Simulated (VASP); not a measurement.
# PbSe: convergence, elastic tensor

PbSe, Fm-3m (no. 225), 2 atoms in the cell. LDA, elastic tensor by finite differences; PAW potentials Pb_d, Se (LDA set). VASP 6.6.1.

Wanted: bulk modulus within 1.5 %; shear modulus within 3 %; lowest eigenvalue of the elastic tensor within 5 %.

Geometry: relaxed with this functional.

POSCAR:
```
PbSe
1.0
    0.0000000000      3.0235909581      3.0235909581
    3.0235909581      0.0000000000      3.0235909581
    3.0235909581      3.0235909581      0.0000000000
Pb Se
1 1
Direct
    0.0000000000      0.0000000000      0.0000000000
    0.5000000000      0.5000000000      0.5000000000
```

The series start from Plane-wave cutoff (eV): 360; k mesh: 6x6x6; Precision mode: Accurate; Projectors in real space: False. Each series keeps the choices made before it, and each single choice may use up half of a tolerance.

On the elastic constants: by a convention, VASP's IBRION = 6 tables leave the cell's pressure out of the nine constants of the upper-left block (C11, C12, …, C33), while the moduli follow from the slopes of stress against strain, which include it. A cell that was relaxed at other settings is under some stress, which a low cutoff or a coarse mesh can make large. So each run's own pressure, from the first "in kB" line of its OUTCAR, was added to those nine before the moduli below were worked out. For the runs in the tables it lies between −1.1 and 0.00 GPa (negative under tension).

## Plane-wave cutoff (eV)

| Plane-wave cutoff (eV) | Bulk modulus (GPa) | Shear modulus (GPa) | Lowest eigenvalue of the elastic tensor (GPa) | Time (s) |
|---|---|---|---|---|
| 240 | 57.79 | 25.05 | 9.44 | 40 |
| 290 | 46.18 | 16.28 | 2.46 | 43 |
| 360 | 49.6 | 18.94 | 4.55 | 86 |
| 430 | 48.46 | 17.69 | 3.56 | 124 |
| 530 (reference) | 48.43 | 17.73 | 3.61 | 122 |

Chosen: 430, the loosest value from which every tighter one stays within half of the tolerance.

## k mesh

| k mesh | Bulk modulus (GPa) | Shear modulus (GPa) | Lowest eigenvalue of the elastic tensor (GPa) | Time (s) |
|---|---|---|---|---|
| 6x6x6 | 48.46 | 17.69 | 3.56 | 124 |
| 8x8x8 | 54.07 | 26.15 | 11.79 | 252 |
| 10x10x10 (reference) | 56.58 | 29.28 | 14.96 | 400 |

Chosen: 10x10x10; the next looser run is off by more than half of the tolerance, so convergence isn't shown beyond this value.

## Precision mode

| Precision mode | Bulk modulus (GPa) | Shear modulus (GPa) | Lowest eigenvalue of the elastic tensor (GPa) | Time (s) |
|---|---|---|---|---|
| Accurate | 56.58 | 29.28 | 14.96 | 400 |
| Normal | 56.59 | 29.28 | 14.95 | 164 |
| Single | 56.53 | 29.18 | 14.84 | 380 |

Chosen: Normal, the fastest of those that stay within half of the tolerance.

## Projectors in real space

| Projectors in real space | Bulk modulus (GPa) | Shear modulus (GPa) | Lowest eigenvalue of the elastic tensor (GPa) | Time (s) |
|---|---|---|---|---|
| False | 56.59 | 29.28 | 14.95 | 164 |
| Auto | 56.49 | 29.45 | 15.24 | 223 |

Chosen: False; no other choice that stays within half of the tolerance saves 30 % of the time.

## All choices together

| Input | Bulk modulus (GPa) | Shear modulus (GPa) | Lowest eigenvalue of the elastic tensor (GPa) | Time (s) |
|---|---|---|---|---|
| program defaults, KSPACING-like mesh of 0.5 per A (naive) | 58.54 | 25.8 | 9.65 | 7.7 |
| chosen settings | 56.59 | 29.28 | 14.95 | 164 |
| reference settings throughout | 56.53 | 29.3 | 14.99 | 349 |

The chosen settings stay within the tolerance of the reference run, but the reference itself isn't shown to be converged in: k mesh.

## The input

INCAR:
```
PREC = Normal
ENCUT = 430
EDIFF = 1E-7
ISMEAR = 0
SIGMA = 0.02
LREAL = F
LASPH = T
ALGO = Normal
NELM = 120
LWAVE = F
LCHARG = F
GGA = CA
IBRION = 6
NFREE = 2
POTIM = 0.015
NSW = 1
ISIF = 3
KPAR = 2
```

KPOINTS:
```
Automatic mesh
0
Gamma
  10 10 10
  0 0 0
```

Commands:
```
cat potpaw_LDA.64/Pb_d/POTCAR potpaw_LDA.64/Se/POTCAR > POTCAR
mpirun -np 2 vasp_std > vasp.out
```

The chosen input took VASP 6.6.1 164 s on 2 cores (Intel Xeon Platinum 8124M @ 3.00GHz (Skylake/Cascade Lake)), a shared host.

## An input that fails: IBRION = 8, for which VASP prints no elastic tensor

It runs to its end, but its output holds no elastic tensor.

Changes against the starting input:
```
- IBRION = 6
+ IBRION = 8
```
